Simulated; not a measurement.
## (Cd,Hg)Te: orderings on the zincblende lattice

Small ordered supercells, each relaxed with r2SCAN in a PAW code; x is the share of Hg. They stand for particular orderings, not for the random alloy. No spin polarisation and no zero-point or thermal terms; whether a cell exists isn't addressed.

CdHgTe2 (R3m, 4 atoms):
Space group R3m:H (No. 160). a = 4.647 Å, b = 4.647 Å, c = 22.709 Å, α = 90.00°, β = 90.00°, γ = 120.00°
```csv
atom,site,symmetry,x,y,z
Cd,3a,3m,0.6667,0.3333,0.3330
Hg,3a,3m,0.3333,0.6667,0.1667
Te,3a,3m,0.3333,0.6667,0.2921
Te,3a,3m,0.0000,0.0000,0.1249
```

CdHgTe2 (P-4m2, 4 atoms):
Space group P-4m2 (No. 115). a = 4.648 Å, b = 4.648 Å, c = 6.549 Å, α = 90.00°, β = 90.00°, γ = 90.00°
```json
{"atom": "Cd", "site": "1a", "symmetry": "-4m2", "x": "0.0000", "y": "0.0000", "z": "0.0000"}
{"atom": "Te", "site": "2g", "symmetry": "2mm.", "x": "0.0000", "y": "0.5000", "z": "0.2489"}
{"atom": "Hg", "site": "1c", "symmetry": "-4m2", "x": "0.5000", "y": "0.5000", "z": "0.5000"}
```

CdHg3Te4 (I-42m, 8 atoms):
Space group I-42m (No. 121). a = 6.569 Å, b = 6.569 Å, c = 13.141 Å, α = 90.00°, β = 90.00°, γ = 90.00°
```
atom  site  symmetry       x       y       z
  Cd    2a      -42m  0.0000  0.0000  0.0000
  Te    8i       ..m  0.2496  0.2496  0.1248
  Hg    4d      -4..  0.0000  0.5000  0.2500
  Hg    2b      -42m  0.5000  0.5000  0.0000
```

CdHg3Te4 (P-43m, 8 atoms):
Space group P-43m (No. 215). a = 6.571 Å, b = 6.571 Å, c = 6.571 Å, α = 90.00°, β = 90.00°, γ = 90.00°

| atom | site | symmetry | x | y | z |
| --- | --- | --- | --- | --- | --- |
| Cd | 1a | -43m | 0.0000 | 0.0000 | 0.0000 |
| Te | 4e | .3m | 0.2496 | 0.2496 | 0.2496 |
| Hg | 3c | -42.m | 0.5000 | 0.5000 | 0.0000 |

The end members (d direct, i indirect):
```
             cell  x  volume (Å³/atom)  gap, PBE (eV)  gap, r2SCAN (eV)  gap, HSE06 (eV)
CdTe (zincblende)  0             35.29     0.66 d (Γ)        1.16 d (Γ)       1.53 d (Γ)
HgTe (zincblende)  1             35.58              0                 0                –
```

(1) Estimate the gaps of CdHg3Te4 (I-42m, 8 atoms), x = 0.750, and set its volume against the straight line.

(2) Estimate the gaps of CdHg3Te4 (P-43m, 8 atoms), x = 0.750, and set its volume against the straight line.

(3) Estimate the gaps of CdHgTe2 (R3m, 4 atoms), x = 0.500, and set its volume against the straight line.

(4) Estimate the gaps of CdHgTe2 (P-4m2, 4 atoms), x = 0.500, and set its volume against the straight line.

## Answers

(1) 35.45 Å³ an atom (-0.2 % from the straight line); PBE 0, r2SCAN 0, HSE06 0.27 d (Γ) eV.

(2) 35.47 Å³ an atom (-0.1 % from the straight line); PBE 0, r2SCAN 0, HSE06 0.30 d (Γ) eV.

(3) 35.39 Å³ an atom (-0.1 % from the straight line); PBE 0, r2SCAN 0.15 d (Γ), HSE06 0.55 d (Γ) eV.

(4) 35.38 Å³ an atom (-0.2 % from the straight line); PBE 0, r2SCAN 0.28 d (Γ), HSE06 0.66 d (Γ) eV.

Spin-orbit coupling is left out; in compounds of Pb, Bi, Tl or Hg it can lower a gap by up to about 1 eV, split its edges or invert the bands.

The meshes of the hybrids are coarse, so their gaps aren't converged to the digits shown.

Time and hardware: 30 timed runs behind this (inputs of 2 to 8 atoms) needed 2.2 s to 6.3 min of wall time each (median 30 s), on 2 to 4 threads of various AMD EPYC, Arm Neoverse and Intel Xeon processors, plus one NVIDIA H100 GPU for 2 of the runs. Of these: PBE band structure (6 runs), 2.2 to 66 s each on 2 to 4 threads; r2SCAN single point (6 runs), 2.5 to 62 s each on 2 to 4 threads; PBE relaxation (6 runs), 3.9 to 93 s each on 2 to 4 threads; r2SCAN relaxation (6 runs), 6.8 s to 3.1 min each on 2 to 4 threads; HSE06 single point (5 runs), 17 s to 6.3 min each on 2 to 4 threads, plus one NVIDIA H100 GPU for 2 of the runs. Launch command of the longest: `dft run input.yaml --threads 2 --pin off --max-ram 2211MiB --backend cpu --events-out ev --progress --plain --runs-dir out`. The times give a sense of scale, and aren't a controlled comparison. The hosts were shared with other jobs. The program was a development build.
